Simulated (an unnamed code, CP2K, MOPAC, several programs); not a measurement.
Energy against volume for an ordered 4-atom cell of InGaN₂ on the zincblende lattice (P-4m2), at fixed shape and fractional coordinates, computed by several methods (PBE and r2SCAN, where shown, with plane waves in the unnamed code); the cell shown is that of r2SCAN. With free coordinates or axes held, a curve is too stiff, and on another method's shape its minimum isn't the method's own volume. The symmetry is P-4m2 (No. 115, tetragonal); conventional cell a = 3.340 Å, c = 4.792 Å, 13.36 Å³ an atom. Ga has 4 N at 1.97 Å; N has 2 Ga at 1.97 Å and 2 In at 2.14 Å; In has 4 N at 2.14 Å. Computed, not measured; no magnetism was allowed, and whether the structure is a known phase isn't checked. Energies count from each curve's lowest point; fits are third-order Birch-Murnaghan.

```cif
data_structure
_symmetry_space_group_name_H-M 'P-4m2'
_symmetry_Int_Tables_number 115
_cell_length_a 3.3400
_cell_length_b 3.3400
_cell_length_c 4.7918
_cell_angle_alpha 90.000
_cell_angle_beta 90.000
_cell_angle_gamma 90.000
_cell_volume 53.46
loop_
_atom_site_label
_atom_site_type_symbol
_atom_site_symmetry_multiplicity
_atom_site_Wyckoff_symbol
_atom_site_fract_x
_atom_site_fract_y
_atom_site_fract_z
_atom_site_occupancy
Ga1 Ga 1 a 0.00000 0.00000 0.00000 1
N1 N 2 g 0.00000 0.50000 0.21988 1
In1 In 1 c 0.50000 0.50000 0.50000 1
```

light PBE (260 eV and a coarse mesh), on the shape of the cell shown:

| V (Å³/atom) | E (meV/atom) |
| --- | --- |
| 12.295 | 127.58 |
| 12.829 | 17.98 |
| 13.364 | 0.00 |
| 13.898 | 19.87 |
| 14.433 | 26.97 |
| 14.967 | 56.60 |

The points scatter about the fit by more than 0.3 meV an atom, since at so low a cutoff the number of plane waves jumps with the volume, so no fit is quoted.

PM7 (MOPAC), on the shape of the cell shown, as a cluster of 72 atoms at the zone centre:
```
V (Å³/atom)  E (meV/atom)
     11.760        322.54
     12.562        101.58
     13.364          4.67
     14.166          0.00
     14.967         71.27
```
The points scatter about the fit by more than 0.3 meV an atom, so no fit is quoted.

PBE/SZV (CP2K), on the shape of the cell shown:

| V (Å³/atom) | E (meV/atom) |
| --- | --- |
| 11.760 | 291.48 |
| 12.562 | 122.86 |
| 13.364 | 33.52 |
| 14.166 | 0.00 |
| 14.967 | 10.31 |

The points scatter about the fit by more than 0.3 meV an atom, so no fit is quoted.

Q: r2SCAN, on the shape of its own relaxed cell, gives
```csv
V (Å³/atom),E (meV/atom)
12.562,27.57
12.963,6.47
13.364,0.00
13.765,5.97
14.166,22.48
```
What equilibrium volume and bulk modulus follow?

A: V₀ = 13.36 Å³ an atom and B₀ = 165 GPa.

PBE/DZVP (CP2K), on the shape of the cell shown:

| V (Å³/atom) | E (meV/atom) |
| --- | --- |
| 11.760 | 216.16 |
| 12.562 | 78.05 |
| 13.364 | 13.26 |
| 14.166 | 0.00 |
| 14.967 | 27.43 |

The points scatter about the fit by more than 0.3 meV an atom, so no fit is quoted.

Wall-clock times, where recorded: PBE single point in the unnamed code (6 runs, 4 atoms), 0.65 to 0.87 s each on 2 threads; r2SCAN single point in the unnamed code (4 runs, 4 atoms), 4.9 to 5.9 s each on 2 threads. They ran on Arm Neoverse V1. The hosts were shared, and the unnamed code was a development build.
